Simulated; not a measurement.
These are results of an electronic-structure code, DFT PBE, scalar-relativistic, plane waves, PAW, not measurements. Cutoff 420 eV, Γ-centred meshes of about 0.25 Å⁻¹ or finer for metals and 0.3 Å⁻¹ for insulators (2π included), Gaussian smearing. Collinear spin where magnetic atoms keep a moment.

All energies are static (0 K, no zero-point motion).

Two relaxed structures of NbSnSe₄:

A. (ferromagnetic moments up to 0.5 μB)

```cif
data_structure
_symmetry_space_group_name_H-M 'P3m1'
_symmetry_Int_Tables_number 156
_cell_length_a 3.6674
_cell_length_b 3.6674
_cell_length_c 14.4368
_cell_angle_alpha 90.000
_cell_angle_beta 90.000
_cell_angle_gamma 120.000
_cell_volume 168.16
loop_
_atom_site_label
_atom_site_type_symbol
_atom_site_symmetry_multiplicity
_atom_site_Wyckoff_symbol
_atom_site_fract_x
_atom_site_fract_y
_atom_site_fract_z
_atom_site_occupancy
Nb1 Nb 1 b 0.33333 0.66667 0.00293 1
Sn1 Sn 1 a 0.00000 0.00000 0.49708 1
Se1 Se 1 c 0.66667 0.33333 0.61210 1
Se2 Se 1 b 0.33333 0.66667 0.38204 1
Se3 Se 1 a 0.00000 0.00000 0.89067 1
Se4 Se 1 a 0.00000 0.00000 0.11517 1
```

B. (no moments)

```cif
data_structure
_symmetry_space_group_name_H-M 'P-3m1'
_symmetry_Int_Tables_number 164
_cell_length_a 3.6950
_cell_length_b 3.6950
_cell_length_c 13.6406
_cell_angle_alpha 90.000
_cell_angle_beta 90.000
_cell_angle_gamma 120.000
_cell_volume 161.29
loop_
_atom_site_label
_atom_site_type_symbol
_atom_site_symmetry_multiplicity
_atom_site_Wyckoff_symbol
_atom_site_fract_x
_atom_site_fract_y
_atom_site_fract_z
_atom_site_occupancy
Nb1 Nb 1 a 0.00000 0.00000 0.00000 1
Sn1 Sn 1 b 0.00000 0.00000 0.50000 1
Se1 Se 2 d 0.66667 0.33333 0.37890 1
Se2 Se 2 d 0.66667 0.33333 0.88426 1
```

**Question.** Which is lower in energy, and by how much?

**Answer.** They are level within the accuracy (4 meV/atom apart, with A the lower in these runs). A has space group P3m1 (No. 156), 28.0 Å³/atom and no gap on its mesh; B has Nb and Sn ordered on cadmium iodide sites, space group P-3m1 (No. 164), 26.9 Å³/atom and no gap. Their magnetic states differ too, which can make part of the margin. In A, around Nb lie 6 Se at 2.67 Å; Sn has 6 Se at 2.69 Å; around Se on its first site lie 3 Sn at 2.69 Å; 3 more sites not described. In B, Nb has 6 Se at 2.65 Å; Sn is surrounded by 6 Se at 2.70 Å; Se on its first site is surrounded by 3 Sn at 2.70 Å; 1 more site not described. Both come from trial cells of a structure search.

For metals, differences of a few meV/atom aren't resolved. No dispersion correction is applied, so the spacing and binding between layers, chains or molecules are poorly described (P3m1, P-3m1), and this can change margins and order among such cells. In P-3m1 an odd number of electrons in the primitive cell allows no gap without spin; a larger cell or a magnetic state could open one. The magnetic state reached may not be the lowest. Cells relaxed within their symmetry can be saddle points. Some types were kept out of the candidates beforehand, so the set may lack a known form.

Of two of the runs behind this (PBE cell relaxation; inputs of 6 atoms), the shorter needed 5.4 min of wall time and the longer 19 min, on one thread of Arm Neoverse V1. Launch command: `dft run input.yaml --threads 1 --pin off --max-ram 2560MiB --backend cpu --events-out ev --progress --plain --runs-dir out`. The hosts were shared with other jobs. The program was a development build.
